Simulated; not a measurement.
## Structure search: one Ta₂Ge₅Mo candidate

All numbers below come from DFT PBE, scalar-relativistic, plane waves, PAW. Cutoff 420 eV, Gaussian smearing, Γ-centred meshes. Cell and atoms relax first on a coarse mesh, the cell is then made exact in the group found at 0.06 to 0.08 Å, and last on a converged mesh; the steps can't lower the symmetry of their start. No spin polarisation.

This trial cell of Ta₂Ge₅Mo was written down by chemical analogy (Amm2, No. 38). Its size is a guess.

```
CELL_PARAMETERS angstrom
3.64000 0.00000 0.00000
0.00000 5.78500 3.34000
0.00000 -5.78500 3.34000
ATOMIC_POSITIONS crystal
Ta 0.50000 0.00000 0.60700
Ta 0.50000 0.60700 0.00000
Ge 0.00000 0.00000 0.25700
Ge 0.00000 0.66670 0.33330
Ge 0.00000 0.25700 0.00000
Ge 0.00000 0.33330 0.66670
Ge 0.00000 0.74300 0.74300
Mo 0.50000 0.39300 0.39300
```

Formation energies are uncorrected and refer to the elements' standard structures at the same level.

Q: Which structure results?

A: The symmetry stays Amm2 (No. 38). The volume per atom grows by 0.7 %, from 17.6 to 17.7 Å³. The shortest distance goes from 2.52 Å (Ge–Ge) to 2.60 Å (Ge–Mo). Conventional cell: a = 3.523 Å, b = 11.678 Å, c = 6.889 Å. Ta has 6 Ge at 2.66–2.76 Å, 4 Ge at 3.19–3.21 Å, 1 Mo at 3.26 Å, 4 Ta at 3.48–3.52 Å and 1 Mo at 3.53 Å; Ge on a site of symmetry m has 4 Ge at 2.62–2.75 Å, 2 Ta at 2.76 Å and 2 Ta at 3.19 Å; Ge on a second site of symmetry m is surrounded by 2 Mo at 2.60 Å, 4 Ta at 2.66–2.70 Å and 3 Ge at 2.67–2.75 Å; Ge on a site of symmetry mm2 is surrounded by 2 Mo at 2.60 Å and 4 Ge at 2.62–2.73 Å; around Mo lie 6 Ge at 2.60 Å, 2 Ta at 3.26 Å, 2 Mo at 3.52 Å, 4 Ge at 3.53 Å and 2 Ta at 3.53 Å.

Space group Amm2 (No. 38). a = 3.523 Å, b = 11.678 Å, c = 6.889 Å, α = 90.00°, β = 90.00°, γ = 90.00°
```
atom  site  symmetry       x       y       z
  Ta    4e       m.. 0.5000  0.2300  0.7673
  Ge    4d       m.. 0.0000  0.3830  0.6017
  Ge    4d       m.. 0.0000  0.1635  0.4933
  Ge    2a       mm2  0.0000  0.0000  0.7767
  Mo    2b       mm2  0.5000  0.0000  0.4986
```

Q: Give its energy and gap.

A: The energy over the elements is +0.19 eV/atom and the gap on the 10×6×6 mesh of the 8-atom cell is 0 eV (a metal).

A positive value: parting into the elements would lower its energy.

The last run used Gaussian smearing of 0.10 eV. These runs have no spin–orbit coupling, which can matter for Ta. Symmetry constrained the relaxation, so the result can be a saddle point. Another cell of the same search, in P4/mmm, lies 273 meV/atom lower, so this cell isn't the stable form at this level.

Wall time of the runs with 8 atoms in the input, where recorded: PBE single point, 95 s; PBE cell relaxation (3 runs), 2.8 to 6.2 min each. They ran on one thread of Intel Xeon Platinum 8259CL (Skylake/Cascade Lake). Launch command: `dft run input.yaml --threads 1 --pin off --max-ram 2560MiB --backend cpu --events-out ev --progress --plain --runs-dir out`. This isn't a like-for-like benchmark. The hosts were shared, so the times are rough. The program was a development build.
